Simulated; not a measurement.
The calculation used DFT PBE, scalar-relativistic, plane waves, PAW. All cells share a 420 eV cutoff and Γ-centred k meshes spaced at most about 0.3 Å⁻¹ (about 0.25 or finer for metals, 2π included). No spin polarisation in the final relaxations.

These are static total energies at zero pressure. All come from trial cells, and lower structures may exist.

Problem. These unrelaxed guesses for KZrN are each relaxed within their symmetry. Order them by the energy at which they end, lowest first.
A.

```cif
data_structure
_symmetry_space_group_name_H-M 'P4/nmm:1'
_symmetry_Int_Tables_number 129
_cell_length_a 4.2926
_cell_length_b 4.2926
_cell_length_c 6.9946
_cell_angle_alpha 90.000
_cell_angle_beta 90.000
_cell_angle_gamma 90.000
_cell_volume 128.88
loop_
_atom_site_label
_atom_site_type_symbol
_atom_site_symmetry_multiplicity
_atom_site_Wyckoff_symbol
_atom_site_fract_x
_atom_site_fract_y
_atom_site_fract_z
_atom_site_occupancy
K1 K 2 c 0.00000 0.50000 0.19000 1
Zr1 Zr 2 a 0.00000 0.00000 0.00000 1
N1 N 2 c 0.00000 0.50000 0.68000 1
```

B.

```cif
data_structure
_symmetry_space_group_name_H-M 'P4/mmm'
_symmetry_Int_Tables_number 123
_cell_length_a 3.8560
_cell_length_b 3.8560
_cell_length_c 3.9275
_cell_angle_alpha 90.000
_cell_angle_beta 90.000
_cell_angle_gamma 90.000
_cell_volume 58.40
loop_
_atom_site_label
_atom_site_type_symbol
_atom_site_symmetry_multiplicity
_atom_site_Wyckoff_symbol
_atom_site_fract_x
_atom_site_fract_y
_atom_site_fract_z
_atom_site_occupancy
K1 K 1 a 0.00000 0.00000 0.00000 1
Zr1 Zr 1 d 0.50000 0.50000 0.50000 1
N1 N 1 c 0.50000 0.50000 0.00000 1
```

C.

```cif
data_structure
_symmetry_space_group_name_H-M 'P6_3/mmc'
_symmetry_Int_Tables_number 194
_cell_length_a 4.3193
_cell_length_b 4.3193
_cell_length_c 8.5201
_cell_angle_alpha 90.000
_cell_angle_beta 90.000
_cell_angle_gamma 120.000
_cell_volume 137.66
loop_
_atom_site_label
_atom_site_type_symbol
_atom_site_symmetry_multiplicity
_atom_site_Wyckoff_symbol
_atom_site_fract_x
_atom_site_fract_y
_atom_site_fract_z
_atom_site_occupancy
K1 K 2 a 0.00000 0.00000 0.00000 1
Zr1 Zr 2 d 0.66667 0.33333 0.25000 1
N1 N 2 c 0.33333 0.66667 0.25000 1
```

Solution. A (ends in P4/nmm, 0 meV/atom), C (ends in P6_3/mmc, 191 meV/atom), B (ends in P4/mmm, 0.77 eV/atom).

A magnetic state wasn't ruled out in cells without spin, among them P4/mmm. Cells relaxed within their symmetry can be saddle points. Some structure types and database cells were kept out of the candidates from the start, so a known form may be missing.

Time and hardware: 3 of the runs behind this (PBE cell relaxation; inputs of 3 to 6 atoms) needed 48 to 83 s of wall time each, on one thread of Arm Neoverse V2. Launch command: `dft run input.yaml --threads 1 --pin off --max-ram 2560MiB --backend cpu --events-out ev --progress --plain --runs-dir out`. The hosts were shared, so the times are rough. The program was a development build.
